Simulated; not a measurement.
Cu Kα1 powder pattern (kinematic, no thermal factors).
2θ (°) (relative intensity): 28.38 (69), 28.78 (14), 30.33 (100), 34.61 (58), 40.86 (10), 41.16 (5), 42.31 (28), 45.61 (29), 48.48 (25), 50.75 (5), 57.13 (9), 57.37 (7), 58.71 (6), 59.62 (13), 65.22 (11), 66.69 (3), 67.32 (17), 67.53 (2), 68.35 (15), 70.80 (11), 74.20 (1), 74.81 (3), 77.16 (6), 80.29 (10), 84.34 (2), 87.22 (6), 88.56 (8), 88.74 (2), 89.33 (4)

The pattern is computed from a structure relaxed with DFT PBE+D3(BJ), scalar-relativistic, plane waves, PAW. No spin polarisation. Its elements are Cl, H.

Give the structure.

H₂Cl₃.
Space group P-4m2 (No. 115). a = 3.099 Å, b = 3.099 Å, c = 9.428 Å, α = 90.00°, β = 90.00°, γ = 90.00°
| atom | site | symmetry | x | y | z |
| --- | --- | --- | --- | --- | --- |
| H | 2g | 2mm. | 0.5000 | 0.0000 | 0.0019 |
| Cl | 2g | 2mm. | 0.0000 | 0.5000 | 0.3245 |
| Cl | 1b | -4m2 | 0.5000 | 0.5000 | 0.0000 |

A pattern alone doesn't exclude other cells with like lines; this is the one computed.

Another cell of H2Cl3 relaxed alike, in Immm, lies 0.54 eV/atom lower, so this cell isn't the stable form at this level.

It was reached by relaxing an invented guess, and it needn't be the stable form of this composition.

Wall times with 5 atoms in the input, where recorded: PBE+D3(BJ) single point, 2.6 min; PBE+D3(BJ) cell relaxation (2 runs), 2.2 to 8.6 min each. They ran on one thread of Intel Xeon at 2.5 GHz (Skylake/Cascade Lake). The times give a sense of scale, and aren't a controlled comparison. The hosts were shared, so the times are rough. The program was a development build.
